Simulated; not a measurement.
Level of theory: DFT PBE, scalar-relativistic, plane waves, PAW. All cells share a 420 eV cutoff and Γ-centred k meshes spaced about 0.3 Å⁻¹ or finer (0.25 for metals, 2π included). Collinear spin in cells that started with moments and kept them past the coarse steps, no spin elsewhere.

All energies are static (0 K, no zero-point motion). All come from trial cells, and lower structures may exist.

Question: These unrelaxed guesses for VIn2S3 are each relaxed within their symmetry. Order them by the energy at which they end, lowest first.
A.

Space group P3m1 (No. 156). a = 3.600 Å, b = 3.600 Å, c = 11.500 Å, α = 90.00°, β = 90.00°, γ = 120.00°
| atom | site | symmetry | x | y | z |
| --- | --- | --- | --- | --- | --- |
| V | 1a | 3m. | 0.0000 | 0.0000 | 0.1220 |
| In | 1b | 3m. | 0.3333 | 0.6667 | 0.6030 |
| In | 1b | 3m. | 0.3333 | 0.6667 | 0.3600 |
| S | 1c | 3m. | 0.6667 | 0.3333 | 0.7200 |
| S | 1c | 3m. | 0.6667 | 0.3333 | 0.2440 |
| S | 1b | 3m. | 0.3333 | 0.6667 | 0.0000 |

B.

Space group P-3m1 (No. 164). a = 3.600 Å, b = 3.600 Å, c = 11.500 Å, α = 90.00°, β = 90.00°, γ = 120.00°
```
atom  site  symmetry       x       y       z
   V    1a      -3m. 0.0000  0.0000  0.0000
  In    2d       3m. 0.3333  0.6667  0.6550
   S    2d       3m. 0.3333  0.6667  0.1200
   S    1b      -3m. 0.0000  0.0000  0.5000
```

C.

Space group C2/c (No. 15). a = 6.950 Å, b = 11.560 Å, c = 6.940 Å, α = 90.00°, β = 112.70°, γ = 90.00°
```tsv
atom	site	symmetry	x	y	z
V	4e	2	0.5000	0.5900	0.7500
In	4e	2	0.5000	0.0830	0.2500
In	4e	2	0.5000	0.7590	0.2500
S	4c	-1	0.2500	0.7500	0.5000
S	8f	1	0.7730	0.9250	0.4870
```

D.

Space group C2/m (No. 12). a = 6.730 Å, b = 11.650 Å, c = 6.960 Å, α = 90.00°, β = 109.00°, γ = 90.00°
```csv
atom,site,symmetry,x,y,z
V,4g,2,0.5000,0.1670,0.0000
In,2a,2/m,0.0000,0.0000,0.0000
In,2d,2/m,0.5000,0.0000,0.5000
In,4h,2,0.5000,0.3400,0.5000
S,4i,m,0.7110,0.0000,0.2040
S,8j,1,0.2520,0.1780,0.2110
```

Answer: D (ends in C2/m, 0 meV/atom), B (ends in P-3m1, 53 meV/atom), C (ends in C2/c, 77 meV/atom), A (ends in P3m1, 117 meV/atom).

No dispersion correction is applied, so the spacing and binding between layers, chains or molecules are poorly described (P3m1), and this can change margins and order among such cells. No Hubbard U is applied to the 3d shell of V. The magnetic state reached may not be the lowest. Cells relaxed within their symmetry can be saddle points. Some structure types and database cells were kept out of the candidates from the start, so a known form may be missing.

Time and hardware: 8 of the runs behind this (PBE cell relaxation; inputs of 6 to 12 atoms) took 18 s to 24 min of wall time each (median 2.7 min), on one thread of Intel Xeon Platinum 8488C (Sapphire Rapids). Launch command: `dft run input.yaml --threads 1 --pin off --max-ram 2560MiB --backend cpu --events-out ev --progress --plain --runs-dir out`. The hosts were shared with other jobs. The program was a development build.
